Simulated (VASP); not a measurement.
The system is ReC3.

```xyz
4
Lattice="0.0000 2.9572 2.9572 2.9572 0.0000 2.9572 2.9572 2.9572 0.0000" Properties=species:S:1:pos:R:3 pbc="T T T"
Re    0.0000    0.0000    0.0000
C     1.4786    1.4786    1.4786
C     4.4358    4.4358    4.4358
C     2.9572    2.9572    2.9572
```

The cell was built by a generator and needn't be a form met in nature.

The cell isn't the ideal one: species swapped into the GaPd3 type (Fm-3m, No. 225).

- Program: VASP 6.6.1
- Task: relaxation of cell and atoms
- Functional: PBE
- Potentials or basis: VASP PAW PBE potentials, release 64 (Re, C)
- Cutoff: 600 eV
- k mesh: 6 × 6 × 6
- Occupations: gaussian, width 0.1 eV
- Spin: no spin polarisation

At the start: pressure -46.3 GPa; volume 12.93 Å³/atom.

Question: Where does the relaxation end?

Answer: Over 4 steps the energy falls by 864.0 meV/atom and the volume is 8.78 Å³/atom (-32.1 %); space group Fm-3m (No. 225, to 0.05 Å).

Step by step:
| step | energy change (eV) | largest force (eV/Å) | pressure (GPa) | volume (Å³) |
| --- | --- | --- | --- | --- |
| 1 | 0.0000 | 0.0000 | -46.33 | 51.72 |
| 2 | -1.8949 | 0.0000 | 90.38 | 28.48 |
| 3 | -3.4536 | 0.0000 | -2.56 | 35.39 |
| 4 | -3.4561 | 0.0000 | -0.33 | 35.11 |

Final structure:
```
CELL_PARAMETERS angstrom
0.00000 2.59888 2.59888
2.59888 0.00000 2.59888
2.59888 2.59888 0.00000
ATOMIC_POSITIONS crystal
Re 0.00000 0.00000 0.00000
C 0.25000 0.25000 0.25000
C 0.75000 0.75000 0.75000
C 0.50000 0.50000 0.50000
```

Caveat: the volume moved by over 15 % at a fixed basis, so the end points are rough.

The PBE cell relaxation behind this (4 atoms in its input) took 57 s of wall time on one MPI rank of Intel Xeon Platinum 8488C (Sapphire Rapids). Launch command: `mpirun -np 1 vasp_std > vasp.out`. The host was shared with other jobs.
